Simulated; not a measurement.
## What DFT gives for BiPbBrO₂

```xyz
10
Lattice="-5.7592 0.0000 0.0000 0.0000 -5.7059 0.0000 2.8796 0.0000 6.3584" Properties=species:S:1:pos:R:3 pbc="T T T"
Pb    0.0000   -4.2794    4.8960
Pb   -2.8796   -1.4265    1.4624
Bi    0.0000   -4.2794    1.1445
Bi   -2.8796   -1.4265    5.2139
Br   -2.8796   -4.2794    3.1792
Br    0.0000   -1.4265    3.1792
O    -4.3194    0.0000    0.0000
O    -1.4398   -2.8530    0.0000
O    -1.4398    0.0000    0.0000
O    -4.3194   -2.8530    0.0000
```

Single point with PBE, no spin polarisation. Cutoff 420 eV, PAW datasets, 5×5×5 Γ-centred k mesh, fermi-dirac filling (width 0.1 eV).

(1) Is there a gap, and of what kind?

(2) What do density and ELF say about some of the short contacts?

(3) Which orbitals make up the band edges?

(4) What is the formation energy?

Origin: a known structure type with other elements, at an estimated volume, so it need not be a known compound. Caveats: no spin-orbit coupling, which can shift this gap by tenths of an eV; atoms or cell far from equilibrium.

## Answers

(1) The gap is 1.68 eV, indirect (the least direct gap found is 1.79 eV). A semilocal functional usually gives too small a gap.

(2) Bi–O at 2.33 Å: least valence density 0.47 e/Å³ and ELF 0.26 there. Pb–O at 2.50 Å: least valence density 0.30 e/Å³ and ELF 0.17 there, a closed-shell (ionic or weak) contact. Br–Pb at 3.33 Å: least valence density 0.12 e/Å³ and ELF 0.13 there, a closed-shell (ionic or weak) contact. These are pseudo-fields; inside the PAW spheres they differ from the all-electron ones.

(3) Within 0.7 eV of the edges, the states project mainly on O p (65 %) and Br p (17 %) below the gap and on Bi p (37 %) and Pb p (30 %) above it.

(4) -1.15 eV an atom against the elements' usual phases (free molecules for gases, crystals otherwise, with no correction for O₂ or N₂), so it is bound against them; other compounds may still compete. Relaxing would lower it.

Cost: the run behind this (10 atoms in its input) took 86 s of wall time on one thread (processor not recorded). The program was a development build.
